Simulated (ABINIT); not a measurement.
Runs of ABINIT 10.8.3 (patched build) on TmN. It takes space group Fm-3m (No. 225, cubic). Conventional cell: a = 4.809 Å, b = 4.809 Å, c = 4.809 Å, α = 90.00°, β = 90.00°, γ = 90.00°. Tm (site symmetry m-3m) has 6 N at 2.40 Å as nearest neighbours. N (site symmetry m-3m) is surrounded by 6 Tm at 2.40 Å. The cell comes from a database or a generator and needn't be the stable form of this composition.

| level | potentials or basis | spin | U | fixed moment (μB) | cutoff (eV) | fine-grid cutoff | kind of constraint on the moments (constraint_kind; 1 vector, 2 direction, 3 size) | factor on the starting moments | SCF scheme (iscf) | gap on the mesh (eV) | pressure (GPa) | moment (μB) |
| --- | --- | --- | --- | --- | --- | --- | --- | --- | --- | --- | --- | --- |
| PBEsol+U | JTH PAW PBE v2.0 | collinear | Tm f U = 4 eV | 0.0 | 707 | 1306.15 eV | - | - | - | - | 4.8 | 0.00 |
| PBEsol+U | JTH PAW PBE v2.0 | collinear, ferromagnetic start | Tm f U = 4 eV, J = 0.5 eV | - | 707 | 1306.15 eV | - | - | - | none | 2.9 | (b) |
| PBE+U | unnamed-code PAW PBE default generated set, frozen core | collinear, ferromagnetic start | Tm f U = 7 eV | - | 435 | 870.764 eV | - | - | - | none | 5.5 | (a) |
| PBEsol+U | JTH PAW PBE v2.0 | collinear, ferromagnetic start, moments held on the sites | Tm f U = 4 eV | - | 707 | 1306.15 eV | 1 | 0.5 | 7 | none | - | 1.02 |

Alike in all rows: task single point; cell as given; k mesh 7 × 7 × 7; smearing gaussian 0.05 eV.

Q: Fill in the values left out.

A: (a) 1.82; (b) 1.91.

Caveats: the magnetic or orbital state may not be the lowest; spin-orbit coupling is left out, which moves the levels of the heavy elements; the PAW data sets were made with another functional, which shifts forces and pressure a little (some runs); the moment is held away from its start (some runs); the total moment is fixed, so each spin has its own Fermi level (some runs); the atomic spheres overlap (some runs); Libxc's GGAs can fail where the two spin gradients oppose each other (some runs).

A k mesh can miss the band edges, and the runs leave out spin-orbit coupling on Tm.

A gap of «none» marks a metal or a gap under the smearing width.

Wall-clock times with 2 atoms in the input: PBEsol+U single point (3 runs), 3 to 3.7 min each; PBE+U single point, 3.9 min. They ran on one thread of Arm Neoverse V2. Launch command: `abinit run.abi > log 2>&1`. This isn't a like-for-like benchmark. The hosts were shared, so the times are rough.
